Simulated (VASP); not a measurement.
# In2GaAs3 (Cmc2_1) in VASP: relaxation of cell and atoms with PBE

Aim: the relaxation of cell and atoms of In2GaAs3 with PBE.

Program: VASP 6.6.1. These are calculated values, not measurements. Logs are shortened: lines on timing, memory, paths and dates and some standing lists are left out, and cuts for length are marked.

## Step 1: The structure

Symmetry: Cmc2_1, No. 36, orthorhombic system. Conventional cell: a = 12.570 Å, b = 7.260 Å, c = 6.840 Å, α = 90.00°, β = 90.00°, γ = 90.00°. Around In (site symmetry 1) lie 4 As at 2.56 to 2.57 Å. Around Ga (site symmetry m) lie 4 As at 2.56 to 2.57 Å. As (site symmetry m) has 2 Ga at 2.56 to 2.57 Å and 2 In at 2.57 Å as nearest neighbours. As (site symmetry 1) is surrounded by 3 In at 2.56 to 2.57 Å and 1 Ga at 2.57 Å.

The cell was built by a generator and needn't be a form met in nature.

## Step 2: Relaxation of cell and atoms, PBE

The input, INCAR:

```
PREC = Normal
ENCUT = 520
EDIFF = 1E-4
ISMEAR = 0
SIGMA = 0.15
LREAL = Auto
LASPH = True
NELM = 60
ALGO = Fast
ISIF = 3
LWAVE = False
LCHARG = False
GGA = PE
IBRION = 2
NSW = 24
EDIFFG = -0.08
```

The input, KPOINTS:

```
Automatic mesh
0
Gamma
  2 2 2
```

The input, POSCAR:

```
In2GaAs3
1.0
    6.2850000000     -3.6300000000      0.0000000000
    6.2850000000      3.6300000000      0.0000000000
    0.0000000000      0.0000000000      6.8400000000
In Ga As
4 2 6
Direct
    0.1666000000      0.5000000000      0.5000000000
    0.8334000000      0.5000000000      0.0000000000
    0.5000000000      0.8334000000      0.5000000000
    0.5000000000      0.1666000000      0.0000000000
    0.8333000000      0.1667000000      0.5000000000
    0.1667000000      0.8333000000      0.0000000000
    0.8333000000      0.1667000000      0.8750000000
    0.1666000000      0.5000000000      0.8750000000
    0.8334000000      0.5000000000      0.3750000000
    0.1667000000      0.8333000000      0.3750000000
    0.5000000000      0.8334000000      0.8750000000
    0.5000000000      0.1666000000      0.3750000000
```

Potentials or basis: VASP PAW PBE potentials, release 64 (In_d, Ga_d, As).

The run is started by

```bash
> cat potpaw_PBE.64/In_d/POTCAR potpaw_PBE.64/Ga_d/POTCAR potpaw_PBE.64/As/POTCAR > POTCAR
> mpirun -np 1 vasp_std > vasp.out
```

OUTCAR:

```text
PREC = Normal
   ENCUT = 520
   EDIFF = 1E-4
   ISMEAR = 0
   LREAL = Auto
   LASPH = True
   NELM = 60
   ISIF = 3
   GGA = PE
   IBRION = 2
   NSW = 24
   EDIFFG = -0.08

 ion  position               nearest neighbor table
   1  0.167  0.500  0.500-   8 2.56   9 2.57  10 2.57  12 2.57
   2  0.833  0.500  0.000-   9 2.56   8 2.57   7 2.57  11 2.57
   3  0.500  0.833  0.500-  11 2.56  12 2.57  10 2.57   9 2.57
   4  0.500  0.167  0.000-  12 2.56  11 2.57   7 2.57   8 2.57
   5  0.833  0.167  0.500-   7 2.56   9 2.57  12 2.57  10 2.57
   6  0.167  0.833  0.000-  10 2.56   8 2.57  11 2.57   7 2.57
   7  0.833  0.167  0.875-   5 2.56   4 2.57   2 2.57   6 2.57
   8  0.167  0.500  0.875-   1 2.56   2 2.57   6 2.57   4 2.57
   9  0.833  0.500  0.375-   2 2.56   1 2.57   5 2.57   3 2.57
  10  0.167  0.833  0.375-   6 2.56   3 2.57   1 2.57   5 2.57
  11  0.500  0.833  0.875-   3 2.56   4 2.57   6 2.57   2 2.57
  12  0.500  0.167  0.375-   4 2.56   3 2.57   5 2.57   1 2.57

  LATTYP: Found a base centered orthorhombic cell.
 ALAT       =     7.2600000000
 B/A-ratio  =     1.7314049587
 C/A-ratio  =     0.9421487603

  Lattice vectors:

 A1 = (  -6.2850000000,  -3.6300000000,   0.0000000000)
 A2 = (   6.2850000000,  -3.6300000000,   0.0000000000)
 A3 = (   0.0000000000,   0.0000000000,   6.8400000000)

Analysis of symmetry for initial positions (statically):
=====================================================================
 Subroutine PRICEL returns:
 Original cell was already a primitive cell.

 Routine SETGRP: Setting up the symmetry group for a
 base centered orthorhombic supercell.

 Subroutine GETGRP returns: Found  4 space group operations
 (whereof  2 operations were pure point group operations)
 out of a pool of  8 trial point group operations.

The static configuration has the point symmetry C_1h.
 The point group associated with its full space group is C_2v.

Analysis of symmetry for dynamics (positions and initial velocities):
=====================================================================
 Subroutine PRICEL returns:
 Original cell was already a primitive cell.

 Routine SETGRP: Setting up the symmetry group for a
 base centered orthorhombic supercell.

 Subroutine GETGRP returns: Found  4 space group operations
 (whereof  2 operations were pure point group operations)
 out of a pool of  8 trial point group operations.

The dynamic configuration has the point symmetry C_1h.
 The point group associated with its full space group is C_2v.

 Subroutine INISYM returns: Found  4 space group operations
 (whereof  2 operations are pure point group operations),
 and found     1 'primitive' translations

----------------------------------------------------------------------------------------

                                     Primitive cell

  volume of cell :     312.1030

  direct lattice vectors                    reciprocal lattice vectors
     6.285000000 -3.630000000  0.000000000     0.079554495 -0.137741047  0.000000000
     6.285000000  3.630000000  0.000000000     0.079554495  0.137741047  0.000000000
     0.000000000  0.000000000  6.840000000     0.000000000  0.000000000  0.146198830

  length of vectors
     7.257969757  7.257969757  6.840000000     0.159064495  0.159064495  0.146198830

  position of ions in fractional coordinates (direct lattice)
     0.166600000  0.500000000  0.500000000
     0.833400000  0.500000000  0.000000000
     0.500000000  0.833400000  0.500000000
     0.500000000  0.166600000  0.000000000
     0.833300000  0.166700000  0.500000000
     0.166700000  0.833300000  0.000000000
     0.833300000  0.166700000  0.875000000
     0.166600000  0.500000000  0.875000000
     0.833400000  0.500000000  0.375000000
     0.166700000  0.833300000  0.375000000
     0.500000000  0.833400000  0.875000000
     0.500000000  0.166600000  0.375000000

  ion indices of the primitive-cell ions
   primitive index   ion index
                 1           1
                 2           2
                 3           3
                 4           4
                 5           5
                 6           6
                 7           7
                 8           8
                 9           9
                10          10
                11          11
                12          12

----------------------------------------------------------------------------------------

 KPOINTS: Automatic mesh

Automatic generation of k-mesh.
 Grid dimensions read from file:
 generate k-points for:    2    2    2

 Generating k-lattice:

  Cartesian coordinates                     Fractional coordinates (reciprocal lattice)
     0.039777247 -0.068870523  0.000000000     0.500000000 -0.000000000  0.000000000
     0.039777247  0.068870523  0.000000000    -0.000000000  0.500000000  0.000000000
     0.000000000  0.000000000  0.073099415     0.000000000  0.000000000  0.500000000

  Length of vectors
     0.079532248  0.079532248  0.073099415

  Shift w.r.t. Gamma in fractional coordinates (k-lattice)
     0.000000000  0.000000000  0.000000000

 Subroutine IBZKPT returns following result:
 ===========================================

 Found      6 irreducible k-points:

 Following reciprocal coordinates:
            Coordinates               Weight
  0.000000  0.000000  0.000000      1.000000
  0.500000  0.000000  0.000000      2.000000
  0.500000  0.500000  0.000000      1.000000
  0.000000  0.000000  0.500000      1.000000
  0.500000  0.000000  0.500000      2.000000
  0.500000  0.500000  0.500000      1.000000
   k-points           NKPTS =      6   k-points in BZ     NKDIM =      6   number of bands    NBANDS=     64
   number of dos      NEDOS =    301   number of ions     NIONS =     12
   total plane-waves  NPLWV =  64000
   dimension x,y,z NGX =    40 NGY =   40 NGZ =   40
   dimension x,y,z NGXF=    80 NGYF=   80 NGZF=   80
   ions per type =               4   2   6
   NGX,Y,Z   is equivalent  to a cutoff of   9.16,  9.16,  9.72 a.u.
   NGXF,Y,Z  is equivalent  to a cutoff of  18.32, 18.32, 19.44 a.u.
 SYSTEM =  unknown system
   PREC   = normal    normal or accurate (medium, high low for compatibility)
   ISTART =      0    job   : 0-new  1-cont  2-samecut
   ICHARG =      2    charge: 1-file 2-atom 10-const
   ISPIN  =      1    spin polarized calculation?
   LNONCOLLINEAR =      F non collinear calculations
   LSORBIT =      F    spin-orbit coupling
   LASPH  =      T    aspherical Exc in radial PAW
   ENCUT  =  520.0 eV  38.22 Ry    6.18 a.u.  13.50 13.50 12.72*2*pi/ulx,y,z
   NELM   =     60;   NELMIN=  2; NELMDL= -5     # of ELM steps
   EDIFF  = 0.1E-03   stopping-criterion for ELM
   LREAL  =      T    real-space projection
   EDIFFG = -.8E-01   stopping-criterion for IOM
   NSW    =     24    number of steps for IOM
   IBRION =      2    ionic relax: 0-MD 1-quasi-New 2-CG
   NFREE  =      1    steps in history (QN), initial steepest desc. (CG)
   ISIF   =      3    stress and relaxation
   ISYM   =      2    0-nonsym 1-usesym 2-fastsym
   POTIM  = 0.5000    time-step for ionic-motion
   TEBEG  =    0.0;   TEEND  =   0.0 temperature during run
   PSTRESS=    0.0 pullay stress
   NELECT =     108.0000    total number of electrons
   NUPDOWN=      -1.0000    fix difference up-down
   EMIN   =  10.00;   EMAX   =-10.00  energy-range for DOS
   EFERMI =   0.00;   METHOD = LEGACY
   ISMEAR =     0;   SIGMA  =   0.15  broadening in eV -4-tet -1-fermi 0-gaus
   EFERMI_NEDOS =   21; number of points for ismear=-14 and -15
   IALGO  =     68    algorithm
   IMIX   =      4    mixing-type and parameters
     AMIX     =   0.40;   BMIX     =  1.00
     AMIX_MAG =   1.60;   BMIX_MAG =  1.00
  volume/ion in A,a.u.               =      26.01       175.51
  Fermi-wavevector in a.u.,A,eV,Ry     =   1.149344  2.171945 17.973186  1.320992
  Thomas-Fermi vector in A             =   2.286014
   LORBIT       =      0    0 simple, 1 ext, 2 COOP (PROOUT), +10 PAW based schemes
   GGA     = PE    functional components
   LHFCALC =     F    Hartree Fock is set to
   AEXX    =    0.0000 exact exchange contribution
   IVDW    =     0    specifies the selected vdW correction
   LEPSILON=     F    determine dielectric tensor
   LRPA    =     F    only Hartree local field effects (RPA)
 conjugate gradient relaxation of ions
 non-spin polarized calculation
 RMM-DIIS sequential band-by-band and
 Gauss-broadening in eV      SIGMA  =   0.15
  energy-cutoff  :      520.00
  volume of cell :      312.10
 maximum number of plane-waves:      8463
   NGX = 27   NGY = 27   NGZ = 25

--------------------------------------- Ionic step        1  -------------------------------------------

 number of electron     107.9999993 magnetization

 Free energy of the ion-electron system (eV)
  ---------------------------------------------------
  ext. energy  EPLUGINS =         0.00000000
  ---------------------------------------------------
  free energy    TOTEN  =       -46.26315526 eV

  energy without entropy =      -46.23191812  energy(sigma->0) =      -46.24753669

------------------------ aborting loop because EDIFF is reached ----------------------------------------

  FORCE on cell =-STRESS in cart. coord.  units (eV):
  Direction    XX          YY          ZZ          XY          YZ          ZX
  --------------------------------------------------------------------------------------
  -------------------------------------------------------------------------------------
  Total        8.3107480      8.0589099      9.9932775      0.0000000      0.0000000      0.0000000
  in kB       42.6631277     41.3703201     51.3003732      0.0000000      0.0000000      0.0000000
  external PRESSURE =      45.1112737 kB  Pullay stress =       0.0000000 kB
[... 119 lines left out ...]
  FREE ENERGIE OF THE ION-ELECTRON SYSTEM (eV)
  ---------------------------------------------------
  free  energy   TOTEN  =       -46.8338821116 eV

  energy  without entropy=      -46.8067922985  energy(sigma->0) =      -46.82033721

[... ionic steps 4 to 7 ...]

--------------------------------------- Ionic step        8  -------------------------------------------

 number of electron     107.9999972 magnetization

------------------------ aborting loop because EDIFF is reached ----------------------------------------

  FORCE on cell =-STRESS in cart. coord.  units (eV):
  Direction    XX          YY          ZZ          XY          YZ          ZX
  --------------------------------------------------------------------------------------
  -------------------------------------------------------------------------------------
  Total       -0.0052902      0.3432910     -0.3763469      0.0000000      0.0000000      0.0000000
  in kB       -0.0254696      1.6527705     -1.8119177      0.0000000      0.0000000      0.0000000
  external PRESSURE =      -0.0615389 kB  Pullay stress =       0.0000000 kB
[... 77 lines left out ...]
  energy  without entropy=      -47.0154533969  energy(sigma->0) =      -47.02784174

--------------------------------------- Ionic step       10  -------------------------------------------

 number of electron     107.9999965 magnetization

 Free energy of the ion-electron system (eV)
  ---------------------------------------------------
  ext. energy  EPLUGINS =         0.00000000
  ---------------------------------------------------
  free energy    TOTEN  =       -47.04368122 eV

  energy without entropy =      -47.01918512  energy(sigma->0) =      -47.03143317

 E-fermi :   3.7690     XC(G=0):  -8.9468

 val. band max:        3.7662019661   @ k =   0.0000   0.0000   0.0000
 cond. band min:       4.3490069551   @ k =   0.0000   0.0000   0.0000
 fundamental gap:      0.5828049890
 Fermi energy:         3.7689869026

 k-point     1 :       0.0000    0.0000    0.0000
  band No.  band energies     occupation
      1     -10.9946      2.00000
      2     -10.9874      2.00000
      3     -10.9788      2.00000
      4     -10.9787      2.00000
      5     -10.9613      2.00000
      6     -10.9451      2.00000
[... 430 lines left out ...]
  FREE ENERGIE OF THE ION-ELECTRON SYSTEM (eV)
  ---------------------------------------------------
  free  energy   TOTEN  =       -47.0436812193 eV

  energy  without entropy=      -47.0191851161  energy(sigma->0) =      -47.03143317

 reached required accuracy - stopping structural energy minimisation
```

It took 8.9 min on 1 thread of Intel Xeon Platinum 8259CL at 2.50GHz (Skylake/Cascade Lake), shared host; peak memory 0.3 GiB.

Results:

* Free energy: -47.0437 eV
* Relaxed volume: 27.77 Å³/atom
* Relaxed cell: a = 7.400 Å, b = 7.400 Å, c = 7.030 Å, α = 90.00°, β = 90.00°, γ = 59.95°
* Space group after relaxing (to 0.05 Å): Cmc2_1 (No. 36)
* Energy gained by relaxing: 65.0 meV/atom
* Ionic steps: 10
* Pressure after relaxing: 0.0 GPa
* Largest force after relaxing: 0.060 eV/Å
* Band gap on the k mesh: none (metal or under the smearing width)

Forces in eV/Å, atoms in the order of the input:
```
In   0.033  0.010 -0.015
In  -0.033 -0.010 -0.015
In  -0.033  0.010 -0.015
In   0.033 -0.010 -0.015
Ga   0.000 -0.060  0.003
Ga   0.000  0.060  0.003
As   0.000  0.024 -0.010
As  -0.010  0.004  0.018
As   0.010 -0.004  0.018
As   0.000 -0.024 -0.010
As   0.010  0.004  0.018
As  -0.010 -0.004  0.018
```

Stress tensor (GPa, compression positive):
```
 0.02  0.00  0.00
 0.00  0.12  0.00
 0.00  0.00 -0.05
```

Step by step:
```tsv
step	energy change (eV)	largest force (eV/Å)	pressure (GPa)	volume (Å³)
1	0.0000	1.3965	4.51	312.10
2	-0.5584	0.5797	-1.76	346.36
3	-0.5707	0.6780	-0.88	341.17
4	-0.6968	0.4289	-0.46	337.08
5	-0.7606	0.1739	-0.02	333.07
6	-0.7678	0.1894	0.23	331.23
7	-0.7773	0.0993	-0.45	332.92
8	-0.7769	0.1597	-0.01	332.78
9	-0.7771	0.1103	0.04	332.86
10	-0.7805	0.0603	0.03	333.28
```

Final structure:
```
CELL_PARAMETERS angstrom
6.41056 -3.69742 0.00000
6.41056 3.69742 0.00000
0.00000 0.00000 7.03038
ATOMIC_POSITIONS crystal
In 0.16687 0.50291 0.50052
In 0.83313 0.49709 0.00052
In 0.49709 0.83313 0.50052
In 0.50291 0.16687 0.00052
Ga 0.83671 0.16329 0.50208
Ga 0.16329 0.83671 0.00208
As 0.84954 0.15046 0.86014
As 0.16610 0.51688 0.88087
As 0.83390 0.48312 0.38087
As 0.15046 0.84954 0.36014
As 0.48312 0.83390 0.88087
As 0.51688 0.16610 0.38087
```

Caveat: the k mesh is coarse (spacing up to 0.50 Å⁻¹), so the values aren't converged; the relaxation stopped at a loose force limit of 0.08 eV/Å, so its end isn't a converged minimum.
